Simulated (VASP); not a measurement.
TiBr3:

```
Ti Br
1.0
     3.24000    1.87061    6.20000
    -3.24000    1.87061    6.20000
     0.00000   -3.74123    6.20000
Ti Br
2 6
Direct
  0.33330 0.33330 0.33330
  0.66670 0.66670 0.66670
  0.26900 0.92100 0.57300
  0.57300 0.26900 0.92100
  0.92100 0.57300 0.26900
  0.07900 0.42700 0.73100
  0.42700 0.73100 0.07900
  0.73100 0.07900 0.42700
```

The cell was built by a generator and needn't be a form met in nature.

```yaml
Program: VASP 6.6.1
Task: relaxation of cell and atoms
Functional: PBE
Potentials_or_basis: VASP PAW PBE potentials, release 64 (Ti_sv, Br)
Cutoff: 520 eV
k_mesh: 3 × 3 × 3
Occupations: gaussian, width 0.15 eV
Spin: no spin polarisation
```

At the start: pressure 0.7 GPa; volume 28.18 Å³/atom.

Q: How do energy, volume and symmetry change on relaxing?

A: Over 7 steps the energy falls by 8.7 meV/atom and the volume is 29.14 Å³/atom (+3.4 %); space group R-3 (No. 148, to 0.05 Å).

The path:
| step | energy change (eV) | largest force (eV/Å) | pressure (GPa) | volume (Å³) |
| --- | --- | --- | --- | --- |
| 1 | 0.0000 | 0.1139 | 0.74 | 225.46 |
| 2 | -0.0269 | 0.1114 | -0.23 | 229.74 |
| 3 | -0.0274 | 0.1443 | -0.36 | 230.38 |
| 4 | -0.0434 | 0.1241 | -0.15 | 230.00 |
| 5 | -0.0510 | 0.1175 | 0.13 | 229.47 |
| 6 | -0.0569 | 0.0887 | 0.21 | 230.38 |
| 7 | -0.0693 | 0.0301 | 0.29 | 233.11 |

Final structure:
```
Ti Br
1.0
     3.21073    1.85372    6.52778
    -3.21073    1.85372    6.52778
     0.00000   -3.70743    6.52778
Ti Br
2 6
Cartesian
  0.0000 0.0000 6.5285
  0.0000 0.0000 13.0548
  -2.0907 0.0889 11.5434
  0.9683 -1.8551 11.5434
  1.1224 1.7662 11.5434
  -1.1224 -1.7662 8.0399
  -0.9683 1.8551 8.0399
  2.0907 -0.0889 8.0399
```

Caveat: the k mesh is coarse (spacing up to 0.39 Å⁻¹), so the values aren't converged.

The PBE cell relaxation behind this (8 atoms in its input) took 2.3 min on one MPI rank of Intel Xeon 6975P-C (Granite Rapids). The command was `mpirun -np 1 vasp_std > vasp.out`. The host was shared, so the time is rough.
